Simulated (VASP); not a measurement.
# Ag: RPA pressure from two volumes

Ag, Fm-3m (no. 225), 1 atom in the cell. PBE, RPA total energies; PAW potentials Ag_GW (PBE set).

Long-wave limit: left out; k mesh of the exchange step: 8 × 8 × 8; Volumes (share of the given one): 0.97, 1.03.

## Input

INCAR.step1:
```
ALGO = Normal ; EDIFF = 1E-8
ENCUT = 250 ; GGA = PE
ISMEAR = 0 ; KPAR = 4
LASPH = True ; LCHARG = False
LREAL = False ; LWAVE = True
PREC = Accurate ; SIGMA = 0.1
```

INCAR.step2:
```
AEXX = 1.0 ; AGGAC = 0.0
ALDAC = 0.0 ; ALGO = Eigenval
EDIFF = 1E-8 ; ENCUT = 250
GGA = PE ; ISMEAR = 0
KPAR = 4 ; LASPH = True
LCHARG = False ; LHFCALC = True
LREAL = False ; LWAVE = False
NELM = 1 ; PREC = Accurate
PRECFOCK = Fast ; SIGMA = 0.1
```

INCAR.step3:
```
ALGO = ACFDT ; EDIFF = 1E-8
ENCUT = 250 ; GGA = PE
ISMEAR = 0 ; LASPH = True
LCHARG = False ; LREAL = False
LWAVE = False ; NOMEGA = 16
PREC = Accurate ; PRECFOCK = Fast
SIGMA = 0.1
```

KPOINTS.step1:
```
k-points
0
Gamma
  8 8 8
```

KPOINTS.step3:
```
Automatic mesh
0
Gamma
  8 8 8
  0 0 0
```

POSCAR.step1:
```
Ag
1.0
    0.0000000000      2.0221147508      2.0221147508
    2.0221147508      0.0000000000      2.0221147508
    2.0221147508      2.0221147508      0.0000000000
Ag
1
Direct
    0.0000000000      0.0000000000      0.0000000000
```

POSCAR.step4:
```
Ag
1.0
    0.0000000000      2.0629765630      2.0629765630
    2.0629765630      0.0000000000      2.0629765630
    2.0629765630      2.0629765630      0.0000000000
Ag
1
Direct
    0.0000000000      0.0000000000      0.0000000000
```

Commands (each step's output is kept before the next begins):
```
cat potpaw_PBE.64/Ag_GW/POTCAR > POTCAR
cp INCAR.step1 INCAR
cp KPOINTS.step1 KPOINTS
cp POSCAR.step1 POSCAR
mpirun -np 4 vasp_std > vasp.out
cp INCAR.step2 INCAR
mpirun -np 4 vasp_std > vasp.out
rm WAVECAR CHG
cp INCAR.step3 INCAR
cp KPOINTS.step3 KPOINTS
mpirun -np 4 vasp_std > vasp.out
rm WAVECAR CHG
cp INCAR.step1 INCAR
cp KPOINTS.step1 KPOINTS
cp POSCAR.step4 POSCAR
mpirun -np 4 vasp_std > vasp.out
cp INCAR.step2 INCAR
mpirun -np 4 vasp_std > vasp.out
rm WAVECAR CHG
cp INCAR.step3 INCAR
cp KPOINTS.step3 KPOINTS
mpirun -np 4 vasp_std > vasp.out
```

## Result

- RPA pressure (GPa): -2.8
- Volumes (Å³/atom): 16.537, 17.560
- Energy, smaller less larger volume (meV/atom): -18.1
- Pressure with exact exchange and no correlation (GPa): 19.7
- Pressure from correlation alone (GPa): -22.5
- Pressure in PBE (GPa): 4.9

The pressure is the energy difference between the two volumes (0.97 and 1.03 of the given one) over their difference.

VASP 6.6.1 took 543 s on 4 cores (Intel Xeon Platinum 8259CL @ 2.50GHz (Skylake/Cascade Lake)), a shared host.
